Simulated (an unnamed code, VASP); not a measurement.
# GeBr2 (1T-GeBr2, 1 layer): VASP beside the unnamed code, part 2 of 2

Aim: how closely do two programs agree when they are given the same cell, functional and k mesh? Of the first pair: The structure shown is the start of the unnamed-code relaxation below; VASP solves that cell, so the two are compared at the walk's first step.

VASP 6.6.1 and the unnamed code.

So far: The starting structure; the unnamed code: relaxation, PBE.

**3. VASP: single point, PBE, start cell, pair 1**

Level of this step: VASP Kohn-Sham DFT of a periodic cell, PBE, VASP PAW PBE potentials, recommended; plane waves and PAW (Br, Ge_d) (VASP).

The same cell, functional, mesh and smearing now go to VASP, with its own data sets.

Lines of VASP's logs that name or quote its potential files are left out.

Input file INCAR:

```
ALGO = Normal
DIPOL = 0.5 0.5 0.500
EDIFF = 1E-6
ENCUT = 520
GGA = PE
IDIPOL = 3
ISIF = 2
ISMEAR = -1
LASPH = T
LCHARG = T
LDIPOL = T
LELF = T
LREAL = F
LVACPOTAV = T
LVHAR = T
LWAVE = F
NBANDS = 21
NELM = 60
PREC = Accurate
SIGMA = 0.05
```

Input file POSCAR:

```
GeBr2
1.0
    3.2887400000      0.0000000000      0.0000000000
   -1.6443700000      2.8481323864      0.0000000000
    0.0000000000      0.0000000000     24.8030909635
Br Ge
2 1
Direct
    0.6666666667      0.3333333333      0.4434931121
    0.3333333333      0.6666666667      0.5565068879
    0.0000000000      0.0000000000      0.5000000000
```

Input file KPOINTS:

```
k-points
0
Gamma
  12 12 1
```

PAW data sets: Br and Ge_d (PBE family, release 64).

Launch:

```bash
$ mpirun -np 1 vasp_std > vasp.out
```

Numbers of over 12 decimals in the logs are rounded to 6 here.

The program printed:

```text
[banner, memory and clock lines left out]
POSCAR found type information on POSCAR BrGe
 POSCAR found :  2 types and       3 ions
 LDA part: xc-table for (Slater+PW92), standard interpolation
 POSCAR, INCAR and KPOINTS ok, starting setup
 FFT: planning ... GRIDC
 FFT: planning ... GRID_SOFT
 FFT: planning ... GRID
 WAVECAR not read
 entering main loop
N       E                     dE             d eps       ncg     rms          rms(c)
DAV:   1     0.255992038995E+03    0.25599E+03   -0.12424E+04   873   0.139E+03
DAV:   2     0.323306321732E+02   -0.22366E+03   -0.21429E+03  1024   0.321E+02
DAV:   3    -0.365296986714E+01   -0.35984E+02   -0.35526E+02  1102   0.126E+02
DAV:   4    -0.491775184657E+01   -0.12648E+01   -0.12585E+01  1060   0.286E+01
DAV:   5    -0.495761189536E+01   -0.39860E-01   -0.39840E-01  1156   0.449E+00    0.157E+01
DAV:   6    -0.487270925588E+01    0.84903E-01   -0.12827E-01  1074   0.425E+00    0.914E+00
DAV:   7    -0.485418453746E+01    0.18525E-01   -0.13557E-01  1055   0.285E+00    0.456E-01
DAV:   8    -0.485260493392E+01    0.15796E-02   -0.13591E-02  1012   0.140E+00    0.168E-01
DAV:   9    -0.485251858051E+01    0.86353E-04   -0.87338E-04  1185   0.301E-01    0.589E-02
DAV:  10    -0.485248441049E+01    0.34170E-04   -0.10361E-04  1074   0.109E-01    0.164E-02
DAV:  11    -0.485248244897E+01    0.19615E-05   -0.34854E-05  1144   0.506E-02    0.112E-02
DAV:  12    -0.485251084090E+01   -0.28392E-04   -0.19023E-05  1004   0.237E-02    0.638E-03
DAV:  13    -0.485256212571E+01   -0.51285E-04   -0.97233E-06   911   0.132E-02    0.430E-03
DAV:  14    -0.485261064698E+01   -0.48521E-04   -0.10082E-05   825   0.971E-03    0.283E-03
DAV:  15    -0.485264228269E+01   -0.31636E-04   -0.19945E-06   863   0.561E-03    0.123E-03
DAV:  16    -0.485265830674E+01   -0.16024E-04   -0.43057E-07   893   0.204E-03    0.921E-04
DAV:  17    -0.485266966788E+01   -0.11361E-04   -0.63297E-07   846   0.208E-03    0.628E-04
DAV:  18    -0.485267200218E+01   -0.23343E-05   -0.65646E-08   840   0.846E-04    0.241E-04
DAV:  19    -0.485267261104E+01   -0.60886E-06   -0.11491E-08   745   0.472E-04
   1 F= -.48526726E+01 E0= -.48526721E+01  d E =-.995963E-06
[... lines that VASP prints between these steps are left out, but for these:]
|                                                                             |
|           W    W    AA    RRRRR   N    N  II  N    N   GGGG   !!!           |
|           W    W   A  A   R    R  NN   N  II  NN   N  G    G  !!!           |
|           W    W  A    A  R    R  N N  N  II  N N  N  G       !!!           |
|           W WW W  AAAAAA  RRRRR   N  N N  II  N  N N  G  GGG   !            |
|           WW  WW  A    A  R   R   N   NN  II  N   NN  G    G                |
|           W    W  A    A  R    R  N    N  II  N    N   GGGG   !!!           |
|                                                                             |
|     Did not find any points to average over, which means that no vacuum     |
|     field-free region was found. Please increase the size of  your cell     |
|     in the dimension of the dipole correction to obtain accurate            |
|     workfunction values.                                                    |
|                                                                             |
```

Parts of OUTCAR (step 3):

```text
 ion  position               nearest neighbor table
   1  0.667  0.333  0.443-   3 2.36   3 2.36   3 2.36
   2  0.333  0.667  0.557-   3 2.36   3 2.36   3 2.36
   3  0.000  0.000  0.500-   1 2.36   2 2.36   2 2.36   1 2.36   1 2.36   2 2.36

----------------------------------------------------------------------------------------

  volume of cell :     232.3248

  direct lattice vectors                    reciprocal lattice vectors
     3.288740000  0.000000000  0.000000000     0.304067819  0.175553637  0.000000000
    -1.644370000  2.848132386  0.000000000     0.000000000  0.351107275  0.000000000
     0.000000000  0.000000000 24.803090964     0.000000000  0.000000000  0.040317556

 Following reciprocal coordinates:
            Coordinates               Weight
  0.000000  0.000000  0.000000      1.000000
  0.083333  0.000000  0.000000      6.000000
  0.166667 -0.000000  0.000000      6.000000
  0.250000 -0.000000  0.000000      6.000000
  0.333333  0.000000  0.000000      6.000000
  0.416667  0.000000  0.000000      6.000000
  0.500000 -0.000000  0.000000      3.000000
  0.083333  0.083333  0.000000      6.000000
  0.166667  0.083333  0.000000     12.000000
  0.250000  0.083333  0.000000     12.000000
  0.333333  0.083333  0.000000     12.000000
  0.416667  0.083333  0.000000     12.000000
  0.166667  0.166667  0.000000      6.000000
  0.250000  0.166667  0.000000     12.000000
  0.333333  0.166667  0.000000     12.000000
  0.416667  0.166667  0.000000      6.000000
  0.250000  0.250000  0.000000      6.000000
  0.333333  0.250000  0.000000     12.000000
  0.333333  0.333333  0.000000      2.000000
   k-points           NKPTS =     19   k-points in BZ     NKDIM =     19   number of bands    NBANDS=     21
   number of dos      NEDOS =    301   number of ions     NIONS =      3
   total plane-waves  NPLWV = 110592
   dimension x,y,z NGX =    24 NGY =   24 NGZ =  192
   dimension x,y,z NGXF=    48 NGYF=   48 NGZF=  384
   ions per type =               2   1
[...]
6     -19.9432      2.00000
      7     -18.4638      2.00000
      8     -11.1963      2.00000
      9      -9.0337      2.00000
     10      -7.6727      2.00000
     11      -6.6201      2.00000
     12      -5.6715      2.00000
     13      -4.9522      2.00000
     14      -1.4365      2.00000
     15       1.9072      0.00000
     16       2.4299      0.00000
     17       2.9914      0.00000
     18       3.4813      0.00000
     19       4.1080      0.00000
     20       4.2265      0.00000
     21       4.5894      0.00000

 k-point    11 :       0.3333    0.0833    0.0000
  band No.  band energies     occupation
      1     -26.3941      2.00000
      2     -26.3082      2.00000
      3     -26.2711      2.00000
      4     -26.2429      2.00000
      5     -26.2245      2.00000
      6     -19.3540      2.00000
      7     -18.2227      2.00000
      8     -11.9311      2.00000
      9      -9.7638      2.00000
     10      -7.7557      2.00000
     11      -7.1988      2.00000
     12      -5.6695      2.00000
     13      -5.1018      2.00000
     14      -2.1255      2.00000
     15       1.8976      0.00000
     16       2.1596      0.00000
     17       2.8776      0.00000
     18       3.4262      0.00000
     19       4.5559      0.00000
     20       5.1039      0.00000
     21       5.5146      0.00000

 k-point    12 :       0.4167    0.0833    0.0000
  band No.  band energies     occupation
      1     -26.4053      2.00000
      2     -26.3085      2.00000
      3     -26.2734      2.00000
      4     -26.2376      2.00000
      5     -26.2203      2.00000
      6     -18.8603      2.00000
      7     -18.1726      2.00000
      8     -12.4732      2.00000
      9     -10.1879      2.00000
     10      -7.6192      2.00000
     11      -7.4883      2.00000
     12      -5.6717      2.00000
     13      -5.2461      2.00000
     14      -2.5151      2.00000
     15       1.8726      0.00000
     16       2.1587      0.00000
     17       2.5549      0.00000
     18       3.0342      0.00000
     19       5.6629      0.00000
     20       6.2444      0.00000
     21       6.7726      0.00000

 k-point    13 :       0.1667    0.1667    0.0000
  band No.  band energies     occupation
      1     -26.3669      2.00000
      2     -26.3128      2.00000
      3     -26.2601      2.00000
      4     -26.2594      2.00000
      5     -26.2331      2.00000
      6     -20.0232      2.00000
      7     -18.5039      2.00000
      8     -11.0591      2.00000
      9      -8.5585      2.00000
     10      -8.1514      2.00000
     11      -6.2994      2.00000
     12      -5.8209      2.00000
     13      -5.2337      2.00000
     14      -0.7992      2.00000
     15       1.8811      0.00000
     16       2.5575      0.00000
     17       3.1314      0.00000
     18       3.7906      0.00000
     19       4.0850      0.00000
     20       4.3196      0.00000
     21       4.5295      0.00000

------------------------ aborting loop because EDIFF is reached ----------------------------------------

  FORCE on cell =-STRESS in cart. coord.  units (eV):
  Direction    XX          YY          ZZ          XY          YZ          ZX
  --------------------------------------------------------------------------------------
  augment   110.04897   110.04901   110.45392     0.00004     0.00000    -0.00000
  -------------------------------------------------------------------------------------
  Total       21.1538875     21.1538875     16.7079208     -0.0000000      0.0000000      0.0000000
  in kB      145.8831911    145.8831911    115.2225469     -0.0000000      0.0000000      0.0000000
  external PRESSURE =     135.6629763 kB  Pullay stress =       0.0000000 kB

 VOLUME and BASIS-vectors are now :
 -----------------------------------------------------------------------------
  energy-cutoff  :      520.00
  volume of cell :      232.32
      direct lattice vectors                 reciprocal lattice vectors
     3.288740000  0.000000000  0.000000000     0.304067819  0.175553637  0.000000000
    -1.644370000  2.848132386  0.000000000     0.000000000  0.351107275  0.000000000
     0.000000000  0.000000000 24.803090964     0.000000000  0.000000000  0.040317556

 POSITION                                       TOTAL-FORCE (eV/Angst)
 -----------------------------------------------------------------------------------
      1.64437      0.94938     11.00000         0.000000     -0.000000     -5.964118
     -0.00000      1.89875     13.80309        -0.000000      0.000000      5.964118
      0.00000      0.00000     12.40155         0.000000      0.000000      0.000000
 -----------------------------------------------------------------------------------
    total drift:                                0.000000     -0.000000      0.000000

  FREE ENERGIE OF THE ION-ELECTRON SYSTEM (eV)
  ---------------------------------------------------
  free  energy   TOTEN  =        -4.8526726110 eV

  energy  without entropy=       -4.8526716151  energy(sigma->0) =       -4.85267211

 vacuum level on the upper side and lower side of the slab         2.727         2.727

[... 6 further parts left out ...]
```

**4. Differences**

Known differences besides the potentials themselves: the cutoff is 420 eV in the unnamed code and 520 eV in VASP. Total energies have different zeros and are not compared.

Forces (eV/Å; atoms numbered as in POSCAR):

```csv
atom,"unnamed code x, y, z","VASP x, y, z"
Br1,"0.000, 0.000, -5.946","0.000, 0.000, -5.964"
Br2,"0.000, 0.000, 5.946","0.000, 0.000, 5.964"
Ge3,"0.000, 0.000, 0.000","0.000, 0.000, 0.000"
```

The forces differ by 8.3 meV/Å r.m.s., which is 0.3 % of the r.m.s. force of 2.812 eV/Å (both taken over all components). Where the cell holds vacuum, a pressure given here is an average over it and none of the material.

**5. The unnamed code: relaxation, PBE**

This run makes the geometry at which the two programs are then compared.

The structure compared here is the end of the unnamed-code relaxation.

This is the run of step 2 again, met here at its other cell.

**6. VASP: single point, PBE, cell relaxed in part, pair 2**

The same cell, functional, mesh and smearing now go to VASP, with its own data sets.

Input file INCAR:

```
PREC = Accurate
ENCUT = 520
EDIFF = 1E-7
ISMEAR = -1
SIGMA = 0.05
LREAL = False
LASPH = True
NELM = 60
ALGO = Normal
ISIF = 2
LWAVE = False
LCHARG = True
LDIPOL = True
IDIPOL = 3
DIPOL = 0.5 0.5 0.500
GGA = PE
LELF = True
LVHAR = True
LVACPOTAV = True
NBANDS = 21
```

Input file POSCAR:

```
GeBr2
1.0
    4.0724029814      0.0000000000      0.0000000000
   -2.0362014907      3.5268044364      0.0000000000
    0.0000000000      0.0000000000     24.8030909635
Br Ge
2 1
Direct
    0.6666666667      0.3333333333      0.4352742375
    0.3333333333      0.6666666667      0.5647255193
    0.0000000000      0.0000000000      0.5000002432
```

Input file KPOINTS:

```
Automatic mesh
0
Gamma
  12 12 1
```

Launch:

```bash
$ mpirun -np 1 vasp_std > vasp.out
```

The program printed:

```text
[... set-up lines as in an earlier step ...]
 entering main loop
N       E                     dE             d eps       ncg     rms          rms(c)
DAV:   1     0.210186560341E+03    0.21019E+03   -0.11455E+04   910   0.118E+03
DAV:   2     0.249471143477E+02   -0.18524E+03   -0.17746E+03  1097   0.236E+02
DAV:   3    -0.842468031319E+01   -0.33372E+02   -0.33118E+02  1022   0.111E+02
DAV:   4    -0.972929018247E+01   -0.13046E+01   -0.13007E+01   938   0.286E+01
[...]
DAV:  20    -0.954144107660E+01   -0.31321E-06   -0.40971E-09   761   0.311E-04    0.867E-05
DAV:  21    -0.954144118479E+01   -0.10820E-06   -0.28063E-10   609   0.154E-04    0.700E-05
DAV:  22    -0.954144120120E+01   -0.16409E-07    0.60047E-10   609   0.844E-05
   1 F= -.95414412E+01 E0= -.95414412E+01  d E =-.781795E-10
[... lines that VASP prints between these steps are left out, but for these:]
|                                                                             |
|           W    W    AA    RRRRR   N    N  II  N    N   GGGG   !!!           |
|           W    W   A  A   R    R  NN   N  II  NN   N  G    G  !!!           |
|           W    W  A    A  R    R  N N  N  II  N N  N  G       !!!           |
|           W WW W  AAAAAA  RRRRR   N  N N  II  N  N N  G  GGG   !            |
|           WW  WW  A    A  R   R   N   NN  II  N   NN  G    G                |
|           W    W  A    A  R    R  N    N  II  N    N   GGGG   !!!           |
|                                                                             |
|     Did not find any points to average over, which means that no vacuum     |
|     field-free region was found. Please increase the size of  your cell     |
|     in the dimension of the dipole correction to obtain accurate            |
|     workfunction values.                                                    |
|                                                                             |
```

Parts of OUTCAR (step 6):

```text
 POSITION                                       TOTAL-FORCE (eV/Angst)
 -----------------------------------------------------------------------------------
      2.03620      1.17560     10.79615        -0.000000      0.000000     -0.000740
     -0.00000      2.35120     14.00694         0.000000     -0.000000      0.000740
      0.00000      0.00000     12.40155        -0.000000      0.000000     -0.000000
 -----------------------------------------------------------------------------------
    total drift:                                0.000000      0.000000     -0.000155

  FREE ENERGIE OF THE ION-ELECTRON SYSTEM (eV)
  ---------------------------------------------------
  free  energy   TOTEN  =        -9.5414412012 eV

  energy  without entropy=       -9.5414412011  energy(sigma->0) =       -9.54144120
```

**7. Side by side**

What differs besides the data sets and the points named for the pairs above, as far as they apply: the unnamed code's pressure holds a Pulay correction, VASP's none. Total energies have different zeros and are not compared.

The two programs side by side:

```csv
quantity,unnamed code,VASP,difference
pressure (GPa),-0.01,-0.01,0.00
gap on the k mesh (eV),2.349,2.348,+0.001
```

The largest component of a force difference here is 5 meV/Å. A gap on the mesh is an upper bound, since the band edges may lie between its points. Where the cell holds vacuum, a pressure given here is an average over it and none of the material.

**8. Outcome**

| Item | Value |
| --- | --- |
| r.m.s. force difference (single point, PBE, start cell, pair 1) | 0.30 % of the r.m.s. force |
| difference in gap on the k mesh (single point, PBE, cell relaxed in part, pair 2) | 0.0012 eV |

**Reading.** The r.m.s. force difference is 0.30 % of the r.m.s. force (single point, PBE, start cell, pair 1), within the 3 % picked in this series as the mark of a large difference. How closely two codes agree says nothing of how well the functional describes the real material.

[Lines on the potential files, build, host, timing and source positions are cut from VASP's logs without a mark.]

[Logs are printed without paths, hosts, clocks, repeated set-up lines and the standing remarks that a program may print on its own settings, such as how far it seeks lower states.]

[Hosts, paths, dates, database ids (printed as entryN), source tags and the programs' standing remarks are cut or masked in the printed files.]

[VASP runs that did not converge can be left out without a line of their own.]
